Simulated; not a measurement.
Si started on an O site in α-quartz SiO2, 72 atoms, charge +3

All numbers come from an electronic-structure code (PAW, plane waves, no spin–orbit coupling) at the single k point (¼, ¼, ¼) without its symmetry partners. The atoms were relaxed with PBEsol in a fixed cell; other functionals are single points on those atoms unless said otherwise. The valence top and gap of the host come from its small cell on a dense mesh, with the band extrema sought between the mesh points, lined up by the mean potential, PBEsol gap 5.72 eV, HSE06 gap 7.67 eV. The charge correction uses an assumed dielectric constant of 4.5.

Cell: a = 9.902 Å, b = 9.902 Å, c = 10.886 Å, α = 90.00°, β = 90.00°, γ = 120.00°.

Nearest atoms after relaxation, from the placed atom (for vacancies from the middle of the vacant sites): O at 1.84 Å, O at 1.84 Å, Si at 2.45 Å, Si at 2.65 Å, O at 2.97 Å, Si at 3.09 Å, O at 3.09 Å, O at 3.17 Å.

Chemical potentials μ are those of reference phases of the elements at zero temperature by the same functional (the usual solids, diamond for C, grey Sn, and the molecules H2, N2, O2, F2, Cl2, Br2 and S8).

```
functional  E(defect) − E(host) − Σ nμ + q·E_VBM (eV)  monopole (eV)  alignment (eV)  formation energy at E_F = VBM (eV)  moment (μB)             wall time, shared host
    PBEsol                                      -0.33           4.19           -0.71                                3.15          1.0  27 s on NVIDIA GB300 (relaxation)
```

Q: Estimate the formation energy and moment that HSE06 gives on these atoms.

A: 0.13 eV at E_F = VBM (-3.37 eV before the monopole term 4.19 eV and the alignment -0.69 eV), moment 1.0 μB.

HSE06 one-electron levels near the gap (the ten most localised at most), from the host's valence top, not corrected for the charge's images:

```
level (eV)  spin  filling  atoms sharing it  element of the atom with most weight
      0.26    up     1.00              15.9                                     O
      0.49    up     1.00              13.8                                     O
      0.50  down     1.00              14.3                                     O
      0.60    up     1.00              13.0                                     O
      0.61  down     1.00              13.1                                     O
      2.68    up     1.00               3.4                                    Si
      5.32  down     0.00               3.2                                    Si
      6.69    up     0.00               3.3                                    Si
      7.01  down     0.00               3.5                                    Si
      7.78    up     0.00               8.9                                    Si
```

All elements are taken at their own reference at once; growth conditions shift these energies, within the limits that competing phases set.

One k point and a cell of this size can leave errors of several tenths of an eV in such numbers.
